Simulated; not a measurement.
Cs2AgSbCl6, a known structure type with other elements, at an estimated volume

```
Sb Ag Cs Cl
1.0
     0.00000    5.41013    5.41013
     5.41013    0.00000    5.41013
     5.41013    5.41013    0.00000
Sb Ag Cs Cl
1 1 2 6
Direct
  0.00000 0.00000 0.00000
  0.50000 0.50000 0.50000
  0.75000 0.75000 0.75000
  0.25000 0.25000 0.25000
  0.75220 0.75220 0.24780
  0.24780 0.24780 0.75220
  0.24780 0.75220 0.75220
  0.75220 0.24780 0.24780
  0.75220 0.24780 0.75220
  0.24780 0.75220 0.24780
```

Method: PBE, no spin polarisation; PAW, plane waves to 420 eV, 4×4×4 Γ-centred mesh, cold occupations (width 0.0148 eV), atoms fixed.

- Band edges: Within 0.7 eV of the edges, the states project mainly on Cl p (58 %), Ag d (24 %) and Sb s (13 %) below the gap and on Sb p (50 %), Ag s (21 %) and Cl p (16 %) above it.
- Formation energy: -1.34 eV an atom against the elements' usual phases (free molecules for gases, crystals otherwise, with no correction for O₂ or N₂), so it is bound against them; other compounds may still compete. Relaxing would lower it.
- Stress: The pressure is 0.1 GPa (compression positive), so with the atoms held at these fractions the cell is close to zero pressure.
- Charges: Bader charges in e: Cs +0.88, Ag +0.61, Sb +1.57, Cl -0.66. In the mean Sb gives up most and Cl takes most.
- Electronic structure: The gap is 1.36 eV, indirect (the least direct gap found is 2.35 eV). A semilocal functional usually gives too small a gap.
- Forces: The largest is on Cl5 (and as large on other atoms): 0.06 eV/Å, components (0.00, 0.00, 0.06). It makes 0° with the line to a nearest neighbour, Sb1 at 2.68 Å, pointing towards it.
- Contacts: Sb–Cl at 2.68 Å: least valence density 0.34 e/Å³ and ELF 0.34 there. Ag–Cl at 2.73 Å: least valence density 0.24 e/Å³ and ELF 0.14 there. Cs–Cl at 3.83 Å: least valence density 0.04 e/Å³ and ELF 0.02 there, so no covalent bond. These are pseudo-fields; inside the PAW spheres they differ from the all-electron ones.

Origin: a known structure type with other elements, at an estimated volume, so it need not be a known compound. Caveats: no spin-orbit coupling, which can shift this gap by tenths of an eV.

Cost: the run behind this (10 atoms in its input) took 95 s of wall time on one thread (processor not recorded). The program was a development build.
